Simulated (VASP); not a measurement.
# Sb (Fd-3m) in VASP: settings compared, part 2 of 2

VASP 6.6.1. The steps go on from the part before.

### Step 3. Single point, PBE

INCAR reads:

```
ALGO = Normal
EDIFF = 1E-6
ENCUT = 520
GGA = PE
ISIF = 2
ISMEAR = -1
LASPH = T
LCHARG = F
LREAL = F
LWAVE = F
NBANDS = 12
NELM = 60
PREC = Accurate
SIGMA = 0.05
```

KPOINTS reads:

```
k-points
0
Gamma
  10 10 10
```

POSCAR reads:

```
Sb
1.0
    0.0000000000      3.4945307669      3.4945307669
    3.4945307669      0.0000000000      3.4945307669
    3.4945307669      3.4945307669      0.0000000000
Sb
2
Direct
    0.0000000000      0.0000000000      0.0000000000
    0.2500000000      0.2500000000      0.2500000000
```

Potentials or basis: VASP PAW PBE potentials, release 64 (Sb).

Launch:

```sh
$ cat potpaw_PBE.64/Sb/POTCAR > POTCAR
$ mpirun -np 1 vasp_std > vasp.out
```

OUTCAR:

```text
EDIFF = 1E-6
   ENCUT = 520
   GGA = PE
   ISIF = 2
   ISMEAR = -1
   LASPH = T
   LREAL = F
   NELM = 60
   PREC = Accurate

 ion  position               nearest neighbor table
   1  0.000  0.000  0.000-   2 3.03   2 3.03   2 3.03   2 3.03
   2  0.250  0.250  0.250-   1 3.03   1 3.03   1 3.03   1 3.03

  LATTYP: Found a face centered cubic cell.
 ALAT       =     6.9890615338

  Lattice vectors:

 A1 = (   0.0000000000,   3.4945307669,   3.4945307669)
 A2 = (   3.4945307669,   0.0000000000,   3.4945307669)
 A3 = (   3.4945307669,   3.4945307669,   0.0000000000)

Analysis of symmetry for initial positions (statically):
=====================================================================
 Subroutine PRICEL returns:
 Original cell was already a primitive cell.

 Routine SETGRP: Setting up the symmetry group for a
 face centered cubic supercell.

 Subroutine GETGRP returns: Found 48 space group operations
 (whereof 24 operations were pure point group operations)
 out of a pool of 48 trial point group operations.

The static configuration has the point symmetry T_d .
 The point group associated with its full space group is O_h .

Analysis of symmetry for dynamics (positions and initial velocities):
=====================================================================
 Subroutine PRICEL returns:
 Original cell was already a primitive cell.

 Routine SETGRP: Setting up the symmetry group for a
 face centered cubic supercell.

 Subroutine GETGRP returns: Found 48 space group operations
 (whereof 24 operations were pure point group operations)
 out of a pool of 48 trial point group operations.

The dynamic configuration has the point symmetry T_d .
 The point group associated with its full space group is O_h .

 Subroutine INISYM returns: Found 48 space group operations
 (whereof 24 operations are pure point group operations),
 and found     1 'primitive' translations

----------------------------------------------------------------------------------------

                                     Primitive cell

  volume of cell :      85.3486

  direct lattice vectors                    reciprocal lattice vectors
     0.000000000  3.494530767  3.494530767    -0.143080726  0.143080726  0.143080726
     3.494530767  0.000000000  3.494530767     0.143080726 -0.143080726  0.143080726
     3.494530767  3.494530767  0.000000000     0.143080726  0.143080726 -0.143080726

  length of vectors
     4.942012805  4.942012805  4.942012805     0.247823087  0.247823087  0.247823087

  position of ions in fractional coordinates (direct lattice)
     0.000000000  0.000000000  0.000000000
     0.250000000  0.250000000  0.250000000

  ion indices of the primitive-cell ions
   primitive index   ion index
                 1           1
                 2           2

----------------------------------------------------------------------------------------

 KPOINTS: k-points

Automatic generation of k-mesh.
 Grid dimensions read from file:
 generate k-points for:   10   10   10

[... 42 lines left out ...]
  0.300000  0.300000  0.000000      6.000000
  0.400000  0.300000  0.000000     24.000000
 [... further k-points ...]
   k-points           NKPTS =     47   k-points in BZ     NKDIM =     47   number of bands    NBANDS=     12
   number of dos      NEDOS =    301   number of ions     NIONS =      2
   total plane-waves  NPLWV =  64000
   dimension x,y,z NGX =    40 NGY =   40 NGZ =   40
   dimension x,y,z NGXF=    80 NGYF=   80 NGZF=   80
   ions per type =               2
   NGX,Y,Z   is equivalent  to a cutoff of  13.46, 13.46, 13.46 a.u.
   NGXF,Y,Z  is equivalent  to a cutoff of  26.91, 26.91, 26.91 a.u.
 SYSTEM =  unknown system
   PREC   = accura    normal or accurate (medium, high low for compatibility)
   ISTART =      0    job   : 0-new  1-cont  2-samecut
   ICHARG =      2    charge: 1-file 2-atom 10-const
   ISPIN  =      1    spin polarized calculation?
   LNONCOLLINEAR =      F non collinear calculations
   LSORBIT =      F    spin-orbit coupling
   LASPH  =      T    aspherical Exc in radial PAW
   ENCUT  =  520.0 eV  38.22 Ry    6.18 a.u.   9.19  9.19  9.19*2*pi/ulx,y,z
   NELM   =     60;   NELMIN=  2; NELMDL= -5     # of ELM steps
   EDIFF  = 0.1E-05   stopping-criterion for ELM
   LREAL  =      F    real-space projection
   EDIFFG = 0.1E-04   stopping-criterion for IOM
   NSW    =      0    number of steps for IOM
   IBRION =     -1    ionic relax: 0-MD 1-quasi-New 2-CG
   NFREE  =      0    steps in history (QN), initial steepest desc. (CG)
   ISIF   =      2    stress and relaxation
   ISYM   =      2    0-nonsym 1-usesym 2-fastsym
   POTIM  = 0.5000    time-step for ionic-motion
   TEBEG  =    0.0;   TEEND  =   0.0 temperature during run
   PSTRESS=    0.0 pullay stress
   NELECT =      10.0000    total number of electrons
   NUPDOWN=      -1.0000    fix difference up-down
   EMIN   =  10.00;   EMAX   =-10.00  energy-range for DOS
   EFERMI =   0.00;   METHOD = LEGACY
   ISMEAR =    -1;   SIGMA  =   0.05  broadening in eV -4-tet -1-fermi 0-gaus
   EFERMI_NEDOS =   21; number of points for ismear=-14 and -15
   IALGO  =     38    algorithm
   IMIX   =      4    mixing-type and parameters
     AMIX     =   0.40;   BMIX     =  1.00
     AMIX_MAG =   1.60;   BMIX_MAG =  1.00
  volume/ion in A,a.u.               =      42.67       287.98
  Fermi-wavevector in a.u.,A,eV,Ry     =   0.801080  1.513822  8.731258  0.641729
  Thomas-Fermi vector in A             =   1.908499
   LORBIT       =      0    0 simple, 1 ext, 2 COOP (PROOUT), +10 PAW based schemes
   GGA     = PE    functional components
   LHFCALC =     F    Hartree Fock is set to
   AEXX    =    0.0000 exact exchange contribution
   IVDW    =     0    specifies the selected vdW correction
   LEPSILON=     F    determine dielectric tensor
   LRPA    =     F    only Hartree local field effects (RPA)
 non-spin polarized calculation
  energy-cutoff  :      520.00
  volume of cell :       85.35
 maximum number of plane-waves:      2332
 NGX is ok and might be reduce to    40
   NGX = 19   NGY = 19   NGZ = 19

 number of electron      10.0000000 magnetization

 number of electron       9.9999999 magnetization

 Free energy of the ion-electron system (eV)
  ---------------------------------------------------
  ext. energy  EPLUGINS =         0.00000000
  ---------------------------------------------------
  free energy    TOTEN  =        -7.66449343 eV

  energy without entropy =       -7.65117978  energy(sigma->0) =       -7.65783661

 E-fermi :   3.8166     XC(G=0):  -7.8599

 val. band max:        3.7997348576   @ k =   0.2000   0.2000   0.0000
 cond. band min:       3.8944405617   @ k =   0.3000   0.2000   0.0000
 fundamental gap:      0.0947057042
 Fermi energy:         3.8166434658

 k-point     1 :       0.0000    0.0000    0.0000
  band No.  band energies     occupation
      1      -7.5585      2.00000
      2      -1.5139      2.00000
      3       2.1157      2.00000
      4       2.1157      2.00000
      5       2.1157      2.00000
      6       4.3975      0.00002
      7       4.3975      0.00002
      8       4.3975      0.00002
      9       7.8266      0.00000
     10      10.2139      0.00000
     11      10.2139      0.00000
     12      11.4086      0.00000
[... 331 lines left out ...]
 k-point    24 :       0.4000    0.3000    0.0000
  band No.  band energies     occupation
      1      -6.4464      2.00000
      2      -4.1491      2.00000
      3       0.6113      2.00000
      4       0.7678      2.00000
      5       3.4847      1.99739
      6       3.7926      1.23589
      7       6.9038      0.00000
      8       7.0112      0.00000
      9       8.8415      0.00000
     10      10.7513      0.00000
     11      11.4631      0.00000
     12      12.7924      0.00000

 [... further k-points ...]

------------------------ aborting loop because EDIFF is reached ----------------------------------------

  FORCE on cell =-STRESS in cart. coord.  units (eV):
  Direction    XX          YY          ZZ          XY          YZ          ZX
  --------------------------------------------------------------------------------------
  -------------------------------------------------------------------------------------
  Total        0.0119386      0.0119386      0.0119386      0.0000000      0.0000000      0.0000000
  in kB        0.2241139      0.2241139      0.2241139      0.0000000      0.0000000      0.0000000
  external PRESSURE =       0.2241139 kB  Pullay stress =       0.0000000 kB

 VOLUME and BASIS-vectors are now :
 -----------------------------------------------------------------------------
  energy-cutoff  :      520.00
  volume of cell :       85.35
      direct lattice vectors                 reciprocal lattice vectors
     0.000000000  3.494530767  3.494530767    -0.143080726  0.143080726  0.143080726
     3.494530767  0.000000000  3.494530767     0.143080726 -0.143080726  0.143080726
     3.494530767  3.494530767  0.000000000     0.143080726  0.143080726 -0.143080726

 POSITION                                       TOTAL-FORCE (eV/Angst)
 -----------------------------------------------------------------------------------
      0.00000      0.00000      0.00000         0.000000      0.000000      0.000000
      1.74727      1.74727      1.74727        -0.000000     -0.000000     -0.000000
 -----------------------------------------------------------------------------------
    total drift:                               -0.000000      0.000000      0.000000

  FREE ENERGIE OF THE ION-ELECTRON SYSTEM (eV)
  ---------------------------------------------------
  free  energy   TOTEN  =        -7.6644934317 eV

  energy  without entropy=       -7.6511797823  energy(sigma->0) =       -7.65783661
```

Wall time 56 s (1 thread of Intel Xeon Platinum 8175M at 2.50GHz (Skylake/Cascade Lake), shared host); peak memory 0.24 GiB.

What came out:

```yaml
Free_energy: -7.6645 eV
Pressure: 0.0 GPa
Band_gap_on_the_k_mesh: none (metal or under the smearing width)
```

Levels at points of the mesh, in eV from the Fermi level:
```tsv
k point	band 1	band 2	band 3	band 4	band 5	band 6	band 7	band 8	band 9	band 10
(0.00, 0.00, 0.00)	-11.38	-5.33	-1.70	-1.70	-1.70	0.58	0.58	0.58	4.01	6.40
(0.50, 0.00, 0.00)	-10.33	-7.98	-2.46	-2.46	-2.16	1.62	1.62	4.01	5.66	6.34
(0.50, 0.50, 0.00)	-9.23	-9.23	-3.30	-3.30	-0.39	-0.39	4.19	4.19	6.18	6.18
```
